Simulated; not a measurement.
These are results of an electronic-structure code, DFT PBE, scalar-relativistic, plane waves, PAW, and for the lanthanide a 4f-in-core norm-conserving potential, not measurements. Settings: cutoff 660 eV, Γ-centred meshes spaced at most about 0.3 Å⁻¹, and about 0.25 Å⁻¹ or finer for metals (2π included), Gaussian smearing. No spin polarisation.

These are static total energies at zero pressure.

Problem. Order these relaxed structures of Ba3PrBr by energy, lowest first, with the energy over the lowest of them.
A.

```
CELL_PARAMETERS angstrom
6.34827 0.00000 0.00000
0.00000 6.34827 0.00000
0.00000 0.00000 6.34827
ATOMIC_POSITIONS crystal
Ba 0.50000 0.00000 0.00000
Ba 0.00000 0.50000 0.00000
Ba 0.00000 0.00000 0.50000
Pr 0.50000 0.50000 0.50000
Br 0.00000 0.00000 0.00000
```

B.

```
CELL_PARAMETERS angstrom
8.43322 0.00000 0.00000
-4.21661 7.30338 0.00000
0.00000 0.00000 5.67891
ATOMIC_POSITIONS crystal
Ba 0.50000 0.00000 0.00000
Ba 0.00000 0.50000 0.00000
Ba 0.50000 0.50000 0.00000
Pr 0.00000 0.00000 0.00000
Br 0.00000 0.00000 0.50000
```

C.

```
CELL_PARAMETERS angstrom
6.46230 0.00000 0.00000
0.00000 6.46230 0.00000
0.00000 0.00000 6.46230
ATOMIC_POSITIONS crystal
Ba 0.50000 0.00000 0.00000
Ba 0.00000 0.00000 0.50000
Ba 0.00000 0.50000 0.00000
Pr 0.00000 0.00000 0.00000
Br 0.50000 0.50000 0.50000
```

Solution. A (0 meV/atom), B (357 meV/atom), C (520 meV/atom). Forms: A antiperovskite type, Pm-3m; B P6/mmm; C antiperovskite type, Pm-3m. Counting Ba or Pr atoms around Br (for each partner element, those within 1.25 times its shortest distance or 1.15 times the sum of covalent radii, where it is the nearest in units of that sum or under 1.3; the shortest distance is added where it exceeds 1.18 times the sum of covalent radii): A has Br 6; B has Br 2; C has Br 12 from 4.6 Å. All come from invented guesses.

Cells relaxed within their symmetry can be saddle points. Some structure types and database cells were kept out of the candidates from the start, so a known form may be missing.

The lanthanide is trivalent by construction, without f bands, f moments or other valences.
